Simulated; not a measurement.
Ga started on a B site in zincblende BAs, 64 atoms, charge −1

All numbers come from an electronic-structure code (PAW, plane waves, no spin–orbit coupling) at the single k point (¼, ¼, ¼) without its symmetry partners. The atoms were relaxed with PBEsol in a fixed cell; other functionals are single points on those atoms unless said otherwise. The valence top and gap of the host come from its small cell on a dense mesh, with the band extrema sought between the mesh points, lined up by the mean potential, PBEsol gap 1.08 eV, r²SCAN gap 1.36 eV. The charge correction uses an assumed dielectric constant of 9.8.

Cell: a = 9.536 Å, b = 9.536 Å, c = 9.536 Å, α = 90.00°, β = 90.00°, γ = 90.00°.

Nearest atoms after relaxation, from the placed atom (for vacancies from the middle of the vacant sites): As at 2.29 Å, As at 2.29 Å, As at 2.29 Å, As at 2.30 Å, B at 3.42 Å, B at 3.42 Å, B at 3.42 Å, B at 3.43 Å.

Chemical potentials μ are those of reference phases of the elements at zero temperature by the same functional (the usual solids, diamond for C, grey Sn, and the molecules H2, N2, O2, F2, Cl2, Br2 and S8).

```tsv
functional	E(defect) − E(host) − Σ nμ + q·E_VBM (eV)	monopole (eV)	alignment (eV)	formation energy at E_F = VBM (eV)	moment (μB)	wall time, shared host
PBEsol	2.65	0.22	-0.13	2.74	1.0	7.5 s on NVIDIA GB300 (relaxation)
r²SCAN	3.06	0.22	-0.13	3.15	1.0	7.8 s on NVIDIA GB300
```

(1) How does the monopole term follow by hand for this cubic cell?

The charge may sit partly in a band of the host, at the cell's one k point and not at the band edge; then the formation energy is too high and the charge correction doesn't apply as it stands.

All elements are taken at their own reference at once; growth conditions shift these energies, within the limits that competing phases set.

One k point and a cell of this size can leave errors of several tenths of an eV in such numbers.

Answers

(1) q²·α·e²/(4πε₀)/(2εL) with the Madelung constant α = 2.837 and e²/4πε₀ = 14.40 eV·Å: 1 × 2.837 × 14.40 / (2 × 9.8 × 9.536) = 0.22 eV.
